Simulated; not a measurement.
Input and output for TiAu: DFT, PBE, all-electron LAPW, non-relativistic. This run: no relativity, cell and atoms relaxed.

The cell comes from a relaxation on PAW files under the same functional, begun from a database entry that needn't be the ground state.

Command: `dft run input.yaml --threads 2 --pin off --max-ram 6144MiB --backend cpu --events-out ev --progress --plain --runs-dir out` It took 16 min on 2 threads of Intel(R) Xeon(R) 6975P-C (Granite Rapids) (shared host), peak memory 2.8 GiB.

```yaml
crystal:
  lattice:
    - [4.6241025048, 0.0, 0.0]
    - [0.0, 3.002986469, 0.0]
    - [0.0, 0.0, 4.9337127566]
  atoms:
    - { symbol: Ti, position: [0.25, 0.0, 0.8130377981], spin: 1.0 }
    - { symbol: Ti, position: [0.75, 0.0, 0.1869622019], spin: 1.0 }
    - { symbol: Au, position: [0.25, 0.5, 0.3195281819] }
    - { symbol: Au, position: [0.75, 0.5, 0.6804718181] }
magnetization:
  spin_polarized: true
kpoints:
  mp_grid: { grid: [8, 12, 7] }
scf:
  occupations: { method: fermi_dirac, width: 0.05 }
hamiltonian:
  xc: pbe
  pseudopotentials:
    kind: all_electron
    lapw: { basis_error: 0.0005 }
    relativity: none
output:
  forces: true
  stress: true
  eigenvalues: true
relax:
  f_tol: 0.005
  max_steps: 20
  cell: {}
```

Output:

```
The last accepted step is kept in <dir> (removed where the run ends without a failure and the disk answers)
LAPW: plane waves up to 8.548 Å⁻¹, error target 5.0e-4 eV per atom; Ti in spheres of 1.333 Å, 12 of its electrons in bands, Dirac shells []; Au in spheres of 1.415 Å, 43 of its electrons in bands, Dirac shells [] (how accurate: hamiltonian.pseudopotentials.lapw.basis_error, Limitations)
Engine: dft
Pseudopotentials: kind: all_electron
Pseudopotential: Ti, LAPW, valence charge 12, lapw/all_electron/none/Ti, Schrödinger's equation, point nucleus
Pseudopotential: Au, LAPW, valence charge 43, lapw/all_electron/none/Au, Schrödinger's equation, point nucleus
Functional definition: PBE
  parameter kappa = 0.804
  parameter beta = 0.06672455060314922
  exchange = pbe_x(kappa = kappa, mu = beta*pi^2/3)
  correlation = pbe_c(beta = beta)
Crystal: 4 atoms, lattice volume = 68.510 Å³
Basis set: ecut = 278.37604971183896 eV, 729 PW (Γ), exchange–correlation at level 2
Bands: 68, of which v1, the nominal top of the filled ones, is band 55 counted from 1 (54 counted from 0)
Symmetry: 8 space group operations
Space group: Pmma (ITA 51), of the structure as read, at distance tolerance 4.1e-5 Å
Magnetic group: BNS 51.289 (UNI 387), of the structure as read, at distance tolerance 4.1e-5 Å
k-points: 140 of 672
Non-local potential: Ti, projectors of the file, none
Non-local potential: Au, projectors of the file, none
Initial density: superposition of atomic densities (chi_scale 0.1, normalization cell, long waves kept (reshape's long-wave potential 0.01 eV rms))
Starting moments: Σ|m| = 2 μB on 2 of 4 sites
Initial wavefunctions: plane waves of lowest kinetic energy (no species holds an atomic orbital)
Functional: x = pbe(κ = 0.804, μ = 0.2195149727645171), c = pbe(β = 0.06672455060314922)
iter 1 solved again at ethr=3.99e-3 eV; its pass at ethr=1.00e-1 eV (dr2=4.38e0 eV) is discarded
SCF iter   1: F=—  HF=-1018716.748421 eV  |F-HF|=—  |Δ(HF+E_count)|=         —  Δρ=2.74e-2 (↑2.66e-2 ↓2.74e-2)  dr2=4.39e0  dr2_m=1.26e-2  M=1.891 μB ∫|m|=1.911 μB  β_m=0.30  ethr=3.99e-3  ⟨swp⟩=2.0  Hψ=122079  notcnv=0
Mixer restart at iter 1: flushing history
preconditioner: auto → Kerker (q_TF=auto, 2.952 Å⁻¹)  [metal: Δε(μ)=0.006 eV  Ē_g=7.759 eV  σ=0.050 eV  W_gap=0.03  n_scr=34 (ndim 8)  ℏωp=24.6 eV  f_vac=0.000  D(μ)=4.79/eV (n_scr^D=46)]
spin=Collinear: Kerker preconditioning applied to the charge; magnetization (m = ρ↑ − ρ↓) channel mixes plain (no charge-response kernel on spin).
SCF iter   2: F=—  HF=-1018714.244538 eV  |F-HF|=—  |Δ(HF+E_count)|=    2.50e0  Δρ=1.04e-2 (↑1.04e-2 ↓8.90e-3)  dr2=4.76e-1  dr2_m=1.01e-2  M=1.987 μB ∫|m|=1.995 μB  β_m=0.31  ethr=3.99e-3  ⟨swp⟩=2.0  Hψ=55993  notcnv=0
SCF iter   3: F=—  HF=-1018714.179220 eV  |F-HF|=—  |Δ(HF+E_count)|=         —  Δρ=8.02e-3 (↑8.02e-3 ↓6.92e-3)  dr2=3.22e-1  dr2_m=6.07e-3  M=2.010 μB ∫|m|=2.019 μB  β_m=0.48  ethr=4.33e-4  ⟨swp⟩=2.0  Hψ=57199  notcnv=0
the basis was enlarged: its passes take 2.5 MiB over the memory plan, 2 of 2 planned eigensolver slots
SCF iter   4: F=—  HF=-1018714.156984 eV  |F-HF|=—  |Δ(HF+E_count)|=   2.22e-2  Δρ=3.85e-3 (↑3.85e-3 ↓3.24e-3)  dr2=7.94e-2  dr2_m=1.33e-3  M=2.041 μB ∫|m|=2.055 μB  β_m=0.65  ethr=2.92e-4  ⟨swp⟩=2.4  Hψ=56046  notcnv=0
iter 5 solved again at ethr=5.19e-6 eV; its pass at ethr=7.22e-5 eV (dr2=5.71e-3 eV) is discarded
SCF iter   5: F=—  HF=-1018714.160830 eV  |F-HF|=—  |Δ(HF+E_count)|=         —  Δρ=1.08e-3 (↑1.08e-3 ↓9.60e-4)  dr2=5.71e-3  dr2_m=1.09e-4  M=2.082 μB ∫|m|=2.100 μB  β_m=0.65  ethr=5.19e-6  ⟨swp⟩=2.0  Hψ=97079  notcnv=0
Mixer restart at iter 5: flushing history
SCF iter   6: F=—  HF=-1018714.161398 eV  |F-HF|=—  |Δ(HF+E_count)|=   5.69e-4  Δρ=9.16e-4 (↑9.16e-4 ↓9.11e-4)  dr2=6.73e-3  dr2_m=7.20e-6  M=2.073 μB ∫|m|=2.092 μB  β_m=0.59  ethr=5.19e-6  ⟨swp⟩=2.0  Hψ=55405  notcnv=0
SCF iter   7: F=—  HF=-1018714.159342 eV  |F-HF|=—  |Δ(HF+E_count)|=   2.06e-3  Δρ=5.63e-4 (↑5.63e-4 ↓5.59e-4)  dr2=2.36e-3  dr2_m=5.77e-6  M=2.070 μB ∫|m|=2.089 μB  β_m=0.67  ethr=5.19e-6  ⟨swp⟩=2.0  Hψ=53099  notcnv=0
SCF iter   8: F=—  HF=-1018714.159275 eV  |F-HF|=—  |Δ(HF+E_count)|=   6.67e-5  Δρ=4.27e-4 (↑4.27e-4 ↓3.92e-4)  dr2=1.47e-3  dr2_m=3.13e-6  M=2.071 μB ∫|m|=2.089 μB  β_m=0.60  ethr=2.15e-6  ⟨swp⟩=2.0  Hψ=54951  notcnv=0
SCF iter   9: F=—  HF=-1018714.159054 eV  |F-HF|=—  |Δ(HF+E_count)|=   2.21e-4  Δρ=1.65e-4 (↑1.33e-4 ↓1.65e-4)  dr2=1.29e-4  dr2_m=3.89e-6  M=2.062 μB ∫|m|=2.080 μB  β_m=0.67  ethr=1.34e-6  ⟨swp⟩=2.0  Hψ=53420  notcnv=0
SCF iter  10: F=—  HF=-1018714.159023 eV  |F-HF|=—  |Δ(HF+E_count)|=   3.12e-5  Δρ=3.98e-5 (↑3.98e-5 ↓3.06e-5)  dr2=5.81e-7  dr2_m=6.32e-7  M=2.058 μB ∫|m|=2.076 μB  β_m=0.81  ethr=1.17e-7  ⟨swp⟩=2.1  Hψ=55445  notcnv=0
SCF iter  11: F=—  HF=-1018714.159023 eV  |F-HF|=—  |Δ(HF+E_count)|=   2.19e-7  Δρ=9.13e-6 (↑9.01e-6 ↓9.13e-6)  dr2=1.71e-7  dr2_m=2.66e-8  M=2.057 μB ∫|m|=2.075 μB  β_m=0.75  ethr=5.29e-10  ⟨swp⟩=3.0  Hψ=57566  notcnv=0
SCF iter  12: F=—  HF=-1018714.159023 eV  |F-HF|=—  |Δ(HF+E_count)|=   1.15e-7  Δρ=5.10e-6 (↑4.56e-6 ↓5.10e-6)  dr2=1.31e-7  dr2_m=9.57e-10  M=2.057 μB ∫|m|=2.075 μB  β_m=0.88  ethr=1.55e-10  ⟨swp⟩=2.6  Hψ=56066  notcnv=0
SCF iter  13: F=—  HF=-1018714.159023 eV  |F-HF|=—  |Δ(HF+E_count)|=   1.16e-9  Δρ=2.48e-6 (↑2.48e-6 ↓2.02e-6)  dr2=2.95e-8  dr2_m=2.75e-10  M=2.057 μB ∫|m|=2.075 μB  β_m=0.94  ethr=1.19e-10  ⟨swp⟩=2.1  Hψ=55447  notcnv=0
[... lines left out ...]
Per-site moments (μB) at R_I (Å): [(1.0808119073818734, 1.3915709093581712), (1.0808119073818734, 1.3915709093581712), (0.04248054513000454, 1.4200707048324743), (0.04248054513000454, 1.4200707048324743)]
Free energy (F): -1018714.721818 eV
Harris-Foulkes:  -1018714.721818 eV  (|F-HF|=6.71e-8)
Internal energy: -1018714.691793 eV  (E = F + TS)
E sigma→0 (E₀):  -1018714.706805 eV
Entropy (-TS):   -0.030025 eV (-7.506 meV/atom)
Fermi energy:    17.300469 eV
--- Per-component energies (eV) ---
  E_band       = -8897.374150
  E_kinetic    = 1018431.396735
  E_xc         = -20890.163662
  E_electrostatic = -2016255.924866  (all electrons and nuclei)
  E_smearing   = -0.030025  (= −TS)
  E_closure    = 0.000000  (closes the sum)
  E_atoms      = -1018697.292097  (free atoms, spherical and without spin; not in F)
  Σ components = -1018714.721818   (vs F -1018714.721818, Δ=0.00e0)
  Basis errors (estimates in eV, not in F): energy 1.0e-4 per atom: plane waves 8.0e-5 (4.2e-5 summed), levels above the bands 4.0e-67, relativity 0.0e0, radial functions 1.9e-5, core shells 8.0e-8; eigenvalues (radial functions only) 7.5e-8; not estimated: angular momenta, meshes, grids; target (lapw.basis_error) 5.0e-4; muffin-tin radii Ti 1.392 Å, Au 1.420 Å
--- Forces (eV/Å), atoms counted from 1 ---
  atom   1  Ti     0.00000000     0.00000000     0.00031596
  atom   2  Ti     0.00000000     0.00000000    -0.00031596
  atom   3  Au     0.00000000     0.00000000    -0.00084055
  atom   4  Au     0.00000000     0.00000000     0.00084055
  max |Σ_I F_I| component: 0.00e0 eV/Å
--- Stress (GPa, compression-positive) ---
       -0.019155       0.000000       0.000000
        0.000000      -0.012718       0.000000
        0.000000       0.000000      -0.004013
  P = ⅓ Tr σ = -0.0120 GPa (-0.120 kbar)
--- Band table (eV; the first three rows and the last of 280) ---
  k-point 0 ↑: bands = ["-310.0694", "-310.0694", "-310.0645", "-310.0645", "-310.0633", "-310.0633", "-310.0624", "-310.0624", "-310.0613", "-310.0613", "-74.3538", "-74.3538", "-74.3522", "-74.3522", "-74.3517", "-74.3516", "-74.3490", "-74.3490", "-74.3483", "-74.3483", "-74.3482", "-74.3482", "-74.3465", "-74.3465", "-64.3731", "-64.3635", "-39.2295", "-39.1908", "-34.1078", "-34.0847", "-34.0528", "-34.0371", "-34.0109", "-34.0021", "-16.3367", "-16.2891", "-16.2085", "-16.1233", "-16.0748", "-16.0467", "10.5130", "10.7750", "11.0001", "11.1486", "11.2171", "12.3334", "12.4486", "12.5829", "12.6445", "12.8015", "12.9908", "15.0351", "15.8941", "16.2424", "16.4086", "16.6001", "17.1108", "18.1511", "18.7174", "18.8215", "19.0845", "19.3972", "19.7010", "20.0669", "22.6965", "24.7265", "24.7506", "26.8413"]
  k-point 1 ↑: bands = ["-310.0694", "-310.0694", "-310.0645", "-310.0645", "-310.0633", "-310.0633", "-310.0624", "-310.0624", "-310.0613", "-310.0613", "-74.3538", "-74.3538", "-74.3522", "-74.3522", "-74.3517", "-74.3516", "-74.3490", "-74.3490", "-74.3483", "-74.3483", "-74.3482", "-74.3482", "-74.3465", "-74.3465", "-64.3731", "-64.3635", "-39.2295", "-39.1908", "-34.1078", "-34.0845", "-34.0527", "-34.0372", "-34.0109", "-34.0021", "-16.3367", "-16.2891", "-16.2093", "-16.1234", "-16.0749", "-16.0468", "10.6176", "10.8067", "11.0492", "11.1482", "11.2534", "12.3185", "12.4554", "12.5959", "12.5990", "12.8096", "12.9835", "14.6369", "15.9616", "16.1970", "16.4145", "16.5812", "16.8891", "18.5639", "18.7119", "18.7849", "19.0120", "19.0256", "19.4021", "21.1550", "22.6547", "24.1284", "24.3410", "27.6864"]
  k-point 2 ↑: bands = ["-310.0694", "-310.0694", "-310.0645", "-310.0645", "-310.0633", "-310.0633", "-310.0624", "-310.0624", "-310.0613", "-310.0613", "-74.3538", "-74.3538", "-74.3522", "-74.3522", "-74.3517", "-74.3516", "-74.3490", "-74.3490", "-74.3483", "-74.3483", "-74.3482", "-74.3482", "-74.3465", "-74.3465", "-64.3731", "-64.3635", "-39.2297", "-39.1908", "-34.1077", "-34.0843", "-34.0525", "-34.0373", "-34.0108", "-34.0021", "-16.3365", "-16.2891", "-16.2112", "-16.1236", "-16.0750", "-16.0468", "10.7597", "11.0264", "11.1615", "11.1702", "11.3465", "12.2833", "12.4714", "12.4741", "12.6368", "12.8272", "12.9663", "13.8143", "16.0003", "16.1274", "16.4090", "16.5373", "16.6131", "18.5094", "18.7001", "18.7033", "18.8965", "19.3808", "19.4128", "22.2306", "22.9249", "23.0211", "24.0486", "28.4866"]
  k-point 139 ↓: bands = ["-310.0655", "-310.0655", "-310.0616", "-310.0616", "-310.0601", "-310.0601", "-310.0554", "-310.0554", "-310.0548", "-310.0548", "-74.3494", "-74.3494", "-74.3480", "-74.3480", "-74.3440", "-74.3440", "-74.3429", "-74.3429", "-74.3428", "-74.3428", "-74.3407", "-74.3407", "-74.3383", "-74.3383", "-64.3279", "-64.3279", "-38.2635", "-38.2635", "-34.0902", "-34.0902", "-34.0598", "-34.0598", "-34.0024", "-34.0024", "-15.4116", "-15.4116", "-15.3955", "-15.3955", "-15.1813", "-15.1813", "10.8748", "10.8748", "11.5887", "11.5887", "11.8048", "11.8048", "12.1464", "12.1464", "13.3140", "13.3140", "16.3678", "16.3678", "17.5979", "17.5979", "17.8450", "17.8450", "18.5407", "18.5407", "19.4069", "19.4069", "19.7926", "19.7926", "20.7981", "20.7981", "23.4341", "23.4341", "24.3615", "24.3615"]
--- Relaxed structure (7 steps of the walk, 7 accepted, 1 SCFs on fresh bases) ---
  F+E_penalty+E_count = -1018714.72181776 eV   max|allowed force component| = 8.406e-4 eV/Å   (the final SCF, on the basis selected at the relaxed cell)
  cell:  # Å, volume = 77.9540 Å³
    - [4.871041142239178, 0.0, 0.0]
    - [0.0, 2.988591793791178, 0.0]
    - [0.0, 0.0, 5.354885363065297]
  atoms:
    - { symbol: Ti, position: [0.25, 0.0, 0.8459178929162605] }
    - { symbol: Ti, position: [0.7500000000000001, 0.0, 0.1540821070837395] }
    - { symbol: Au, position: [0.25, 0.5, 0.3363215286874252] }
    - { symbol: Au, position: [0.7500000000000001, 0.5, 0.6636784713125747] }
```

Next run (spin-orbit coupling on), as changes to the input before:

```diff
 magnetization:
-  spin_polarized: true
+  noncollinear: true
+  spin_orbit: true
 kpoints:
   mp_grid: { grid: [8, 12, 7] }
+  band_path:
+    path:
+      - [0.0, 0.0, 0.0]
+      - [0.5, 0.0, 0.0]
+      - [0.5, 0.5, 0.0]
+      - [0.0, 0.5, 0.0]
+      - [0.0, 0.0, 0.0]
+      - [0.0, 0.0, 0.5]
+      - [0.5, 0.0, 0.5]
+      - [0.5, 0.5, 0.5]
+      - [0.0, 0.5, 0.5]
+    npoints: 8
 scf:
   xc: pbe
-  pseudopotentials:
-    kind: all_electron
-    lapw: { basis_error: 0.0005 }
-    relativity: none
+  pseudopotentials: { kind: all_electron, lapw: { basis_error: 0.0005 } }
 output:
   eigenvalues: true
-relax:
-  f_tol: 0.005
-  max_steps: 20
-  cell: {}
```

Results part of the output:

```
SCF 1 converged in 15 iterations: F = -1082893.875039 eV  dr2 = 5.13e-8
NSCF: frozen V_eff on 65 k-points
[... lines left out ...]
  k-point 2: bands = ["-314.2080", "-314.2080", "-314.2076", "-314.2076", "-314.1978", "-314.1978", "-314.1958", "-314.1958", "-296.1213", "-296.1213", "-296.1210", "-296.1210", "-296.1152", "-296.1152", "-296.1136", "-296.1136", "-296.1067", "-296.1067", "-296.1025", "-296.1025", "-86.2348", "-86.2315", "-86.2131", "-86.2097", "-61.3021", "-61.3020", "-61.3017", "-61.3016", "-61.2949", "-61.2949", "-61.2941", "-61.2941", "-61.2847", "-61.2846", "-61.2819", "-61.2818", "-57.4911", "-57.4910", "-57.4905", "-57.4904", "-57.4887", "-57.4886", "-57.4868", "-57.4867", "-57.4782", "-57.4781", "-57.4773", "-57.4772", "-57.4720", "-57.4720", "-57.4683", "-57.4683", "-49.9484", "-49.9385", "-49.9358", "-49.9259", "-37.6708", "-37.6368", "-37.0257", "-36.9929", "-33.4392", "-33.4344", "-33.3745", "-33.3728", "-33.3538", "-33.3426", "-33.3343", "-33.3201", "-14.2416", "-14.1473", "-14.1052", "-14.0148", "-13.6496", "-13.5919", "-13.3107", "-13.2661", "-13.2071", "-13.1820", "-12.9524", "-12.9124", "11.6420", "11.7773", "13.2335", "13.3031", "13.4070", "13.4760", "13.5043", "13.5791", "13.6644", "13.7005", "14.8448", "14.9174", "15.2776", "15.3251", "15.4611", "15.4940", "15.7366", "15.7655", "16.0509", "16.0792", "16.1569", "16.2067", "16.5176", "16.5399", "18.5089", "18.7342", "19.0399", "19.2527", "19.2806", "19.4049", "19.6080", "20.1426", "20.3402", "20.4162", "21.1227", "21.2798", "21.3739", "21.5035", "21.5598", "21.6363", "21.7972", "21.8722", "22.0886", "22.3743", "22.4416", "23.0174", "24.8338", "25.0987", "25.8451", "25.9217", "26.4090", "26.4734"]
  k-point 139: bands = ["-314.2080", "-314.2080", "-314.2076", "-314.2076", "-314.1978", "-314.1978", "-314.1958", "-314.1958", "-296.1213", "-296.1213", "-296.1210", "-296.1210", "-296.1152", "-296.1152", "-296.1136", "-296.1136", "-296.1067", "-296.1067", "-296.1025", "-296.1025", "-86.2311", "-86.2311", "-86.2093", "-86.2093", "-61.3020", "-61.3020", "-61.3017", "-61.3017", "-61.2949", "-61.2949", "-61.2941", "-61.2941", "-61.2847", "-61.2847", "-61.2819", "-61.2819", "-57.4910", "-57.4910", "-57.4905", "-57.4905", "-57.4887", "-57.4887", "-57.4868", "-57.4868", "-57.4781", "-57.4781", "-57.4771", "-57.4771", "-57.4722", "-57.4722", "-57.4684", "-57.4684", "-49.9506", "-49.9506", "-49.9407", "-49.9407", "-37.6257", "-37.6257", "-36.9819", "-36.9819", "-33.4301", "-33.4301", "-33.4118", "-33.4118", "-33.3828", "-33.3828", "-33.3695", "-33.3695", "-14.2949", "-14.2949", "-14.0635", "-14.0635", "-13.7373", "-13.7373", "-13.3422", "-13.3422", "-13.2264", "-13.2264", "-13.0213", "-13.0213", "13.1804", "13.1804", "13.2594", "13.2594", "13.4448", "13.4448", "13.4725", "13.4725", "14.6344", "14.6344", "14.6642", "14.6642", "14.9715", "14.9715", "14.9892", "14.9892", "16.5580", "16.5580", "16.5941", "16.5941", "18.3279", "18.3279", "18.4492", "18.4492", "19.2843", "19.2843", "19.4106", "19.4106", "19.9208", "19.9208", "20.0845", "20.0845", "20.1331", "20.1331", "21.1363", "21.1363", "21.6801", "21.6801", "21.8511", "21.8511", "22.0749", "22.0749", "22.1326", "22.1326", "22.2273", "22.2273", "23.1647", "23.1647", "24.8392", "24.8392", "25.0531", "25.0531"]
```

The magnetic state is the one reached from the start moments; other orders weren't searched.
